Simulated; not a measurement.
**PtAs in the zincblende structure**

Computed with an electronic-structure code (plane waves, PAW, 420 eV cutoff): PBE, scalar-relativistic, no spin polarisation, Γ-centred 12×12×12 mesh, 0.05 eV Gaussian smearing. The datasets are the program's generated set soft_2.

```
Pt As
1.0
     0.00000    2.81295    2.81295
     2.81295    0.00000    2.81295
     2.81295    2.81295    0.00000
Pt As
1 1
Direct
  0.00000 0.00000 0.00000
  0.25000 0.25000 0.25000
```

The start was a prototype's sites filled with these elements, not a measured cell.

The cell has space group F-43m (read at 0.01 Å). In it the stress is -0.05, -0.05, -0.05, 0.00, 0.00, 0.00 GPa and the largest force component 0.000 eV/Å. Each change below starts from this cell, without further relaxation. Stress is in GPa, positive in compression, in the order xx, yy, zz, yz, xz, xy; energies are counted from the cell above and are free energies with the smearing's entropy, which match forces and stress in a metal.

Q: One atom was moved along a Cartesian axis, and these forces appeared. Which atom, and about how far?
```
atom  Fx (eV/Å)     Fy     Fz
 Pt1      1.120  0.000  0.000
 As2     -1.120  0.000  0.000
```

A: Atom 2 (As) is moved by 0.12 Å along x; the energy changes by 67.5 meV per cell. Moving the other atom the opposite way is the same thing.

Q: What happens when atom 2 (As) is moved by 0.08 Å along y?

A: The energy changes by 30.1 meV per cell, and the force on it along the shift is -0.749 eV/Å (−F/u = 9.36 eV/Å²). Stress: 0.44, 0.06, 0.44, 0.00, -3.29, 0.00.
| atom | Fx (eV/Å) | Fy | Fz |
| --- | --- | --- | --- |
| Pt1 | 0.000 | 0.749 | 0.000 |
| As2 | 0.000 | -0.749 | 0.000 |
In a harmonic crystal the energy would rise by −½F·u = ½ × 9.36 × 0.08² eV = 29.9 meV, which matches.

Q: What stress follows from an engineering strain of 3 % in yz, atoms carried along?

A: 0.10, 0.08, 0.08, -1.51, 0.00, 0.00 GPa; the energy changes by 6.7 meV per cell.
```tsv
atom	Fx (eV/Å)	Fy	Fz
Pt1	0.336	0.000	0.000
As2	-0.336	0.000	0.000
```
The change of the stress over the strain gives a clamped-atom stiffness of about 50 GPa for this component.
In a harmonic crystal the energy would rise by V(½Cε² − σ₀ε), with σ₀ the stress of the unstrained cell, = 6.3 meV, close to the run's value; the rest is anharmonic or numerical.

Q: What stress follows from an engineering strain of -2 % in yz, atoms carried along?

A: 0.02, 0.02, 0.02, 1.05, 0.00, 0.00 GPa; the energy changes by 3.1 meV per cell.
```
atom  Fx (eV/Å)     Fy     Fz
 Pt1     -0.225  0.000  0.000
 As2      0.225  0.000  0.000
```
The change of the stress over the strain gives a clamped-atom stiffness of about 52 GPa for this component.
In a harmonic crystal the energy would rise by V(½Cε² − σ₀ε), with σ₀ the stress of the unstrained cell, = 2.9 meV, close to the run's value; the rest is anharmonic or numerical.

Q: All atoms and the cell are disturbed at random:
```
CELL_PARAMETERS angstrom
-0.00680 2.81126 2.75175
2.80243 0.00052 2.74442
2.81683 2.81833 -0.01387
ATOMIC_POSITIONS crystal
Pt 0.04721 0.94680 0.03680
As 0.20279 0.30320 0.21320
```
Give the energy change, the stress and the forces.

A: 1301.3 meV per cell; stress 23.08, 7.06, 23.12, -7.60, 28.50, -6.46 GPa.
```tsv
atom	Fx (eV/Å)	Fy	Fz
Pt1	2.209	-4.885	2.353
As2	-2.209	4.885	-2.353
```

Q: All atoms and the cell are disturbed at random:
```
CELL_PARAMETERS angstrom
-0.00270 2.85550 2.80156
2.77525 0.00829 2.79057
2.76685 2.83610 0.01670
ATOMIC_POSITIONS crystal
Pt 0.99778 0.99941 0.99754
As 0.25222 0.25059 0.25246
```
Give the energy change, the stress and the forces.

A: 11.3 meV per cell; stress 1.54, 1.59, 1.54, -1.35, -1.22, -0.38 GPa.
```
atom  Fx (eV/Å)      Fy      Fz
 Pt1      0.277   0.286   0.079
 As2     -0.277  -0.286  -0.079
```

These numbers lack spin–orbit coupling. The cell is a metal with an odd number of electrons, and spin polarisation wasn't tried.

Timing: 7 timed runs behind this (PBE single point; inputs of 2 atoms) needed 10 to 32 s of wall time each (median 16 s), on 2 threads of Arm Neoverse V2. Launch command: `dft run input.yaml --threads 2 --pin off --max-ram 2662MiB --backend cpu --events-out ev --progress --plain --runs-dir out`. The hosts were shared, and the program was a development build.
